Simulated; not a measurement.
Run, HCl

The input, for the program (plane waves, PAW):

```yaml
crystal:
  lattice:
    - [-2.590482, 0.0, 2.914292]
    - [0.0, -5.346678, 0.0]
    - [2.590482, 0.0, 2.914292]
  atoms:
    - { symbol: H, position: [0.925, 0.821, 0.075] }
    - { symbol: H, position: [0.075, 0.321, 0.925] }
    - { symbol: Cl, position: [0.75, 0.0, 0.25] }
    - { symbol: Cl, position: [0.25, 0.5, 0.75] }
  symmetry: { tolerance: 0.0003 }
kpoints:
  mp_grid: { grid: [7, 5, 7], shift: [0, 0, 0] }
  band_path:
    path:
      - [0.0, 0.0, 0.0]
      - [-0.5, 0.0, -0.5]
      - [-0.5524691, 0.0, -0.4475309]
      - [-0.4475309, 0.0, 0.4475309]
      - [0.0, 0.0, 0.0]
      - [0.0, 0.5, 0.0]
      - [-0.4475309, 0.5, 0.4475309]
      - [-0.5524691, 0.5, -0.4475309]
      - [-0.5, 0.5, -0.5]
      - [-0.5, 0.0, -0.5]
      - [0.0, 0.0, 0.0]
    npoints: 6
magnetization:
  spin_polarized: false
scf:
  occupations: { method: fermi_dirac }
  lower_state_search: "off"
  max_iter: 200
hamiltonian:
  pseudopotentials: { kind: paw }
  xc: pbe
basis:
  ecutwfc: 420
  fft_grid_basis: typed
output:
  forces: true
  stress: true
  eigenvalues: true
  bader: true
  populations: true
  elf: true
  write_potential: true
  volumetric_format: npy
  dos:
    e_range: [-12, 8]
    de: 0.05
    projected: { site_lists: { Cl: [Cl], H: [H] } }
checkpoint:
  read: saved_state
```

The saved state is an earlier solution for the same cell, perhaps on another mesh. 

Parts of the output:

```
Free energy (F): -2192.7149 eV
Harris-Foulkes:  -2192.7149 eV  (|F-HF|=6.53e-8)
Internal energy: -2192.7149 eV  (E = F + TS)
E sigma→0 (E₀):  -2192.7149 eV
Fermi energy:    1.2299 eV
--- Per-component energies (eV) ---
  E_band       = -104.7008
  E_kinetic    = 345.5388
  E_local      = -641.5615  (includes V_loc(G=0)·N_el)
  E_nonlocal   = 60.2648
  E_hartree    = 195.1339
  E_xc         = -230.0686
  E_vxc        = -264.3024  (∫ρ·V_xc dr)
  E_paw        = -1319.5375  (= ΣΔE_a)
  E_vpaw       = 5.0950  (= ΣTr[D̂ρ^β])
  E_aug_tail   = -0.0020  (compensation charges beyond the density's cutoff)
  E_ewald      = -602.4829
  E_smearing   =  0.0000  (= −TS)
--- Forces (eV/Å), atoms counted from 1 ---
  atom   1  H      0.1586    -0.1775     0.0000
  atom   2  H     -0.1586    -0.1775     0.0000
  atom   3  Cl    -0.3120     0.1775     0.0000
  atom   4  Cl     0.3120     0.1775     0.0000
--- Stress (GPa, compression-positive) ---
       -0.5701       0.0000       0.0000
        0.0000      -0.6333       0.0000
        0.0000       0.0000       0.9565
  P = ⅓ Tr σ = -0.0823 GPa (-0.823 kbar)
--- Löwdin populations: 4 sites ---
  site symbol       q [e]
     0      H      0.7358
     1      H      0.7358
     2     Cl      7.1908
     3     Cl      7.1908
  spilling = 0.0092 (of n_electrons = 16.0000)
--- Bader charges: 4 sites ---
  site symbol  charge [e]  shift [e]
     0      H      0.3392     0.0075
     1      H      0.3392     0.0075
     2     Cl     -0.3392     0.0075
     3     Cl     -0.3392     0.0075
```

Absolute energies hang on the potentials; compare differences alone.

Origin: a known structure type with other elements, at an estimated volume, so it need not be a known compound.

The run behind this (4 atoms in its input) needed 35 s of wall time on one thread (processor not recorded). The program was a development build.
